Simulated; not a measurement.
This run works on a generated trial structure, not on a known crystal.

Input and command of a plane-wave DFT calculation:

```yaml
crystal:
  lattice:
    - [4.427421191, 0.0, 0.0]
    - [0.0, 4.427421191, 0.0]
    - [0.0, 0.0, 12.2871552256]
  atoms:
    - { symbol: Al, position: [0.5, 0.5, 0.2496196525] }
    - { symbol: Al, position: [0.0, 0.0, 0.5] }
    - { symbol: Al, position: [0.5, 0.5, 0.7503803475] }
    - { symbol: Ga, position: [0.0, 0.0, 0.0] }
    - { symbol: Sb, position: [0.5, 0.0, 0.3748041145] }
    - { symbol: Sb, position: [0.0, 0.5, 0.6251958855] }
    - { symbol: Sb, position: [0.5, 0.0, 0.8750906868] }
    - { symbol: Sb, position: [0.0, 0.5, 0.1249093132] }
basis:
  ecutwfc: 420
kpoints:
  mp_grid: { grid: [6, 6, 4] }
hamiltonian:
  xc: pbe
scf:
  occupations: { method: gaussian, width: 0.02 }
output:
  forces: true
  stress: true
  eigenvalues: true
  write_density: true
  write_potential: true
  elf: true
  volumetric_format: npy
relax:
  adjacent_minimum: "off"
  f_tol: 0.01
  max_steps: 80
  cell: { stress_tol: 0.05 }
```

```bash
dft run input.yaml --threads 1 --pin off --max-ram 2560MiB --backend cpu --events-out ev --progress --plain --runs-dir out
```

Processor: Intel(R) Xeon(R) Platinum 8259CL CPU @ 2.50GHz (Skylake/Cascade Lake), 1 thread, on a host shared with other jobs.

Q: How long does it run, and how much memory does it take?

A: About 2.3 min, peak memory 0.65 GiB. It solves 50 bands at 30 k points (after reduction by symmetry) with about 4761 plane waves (on the last cell), in 24 SCF iterations over 4 ionic steps.
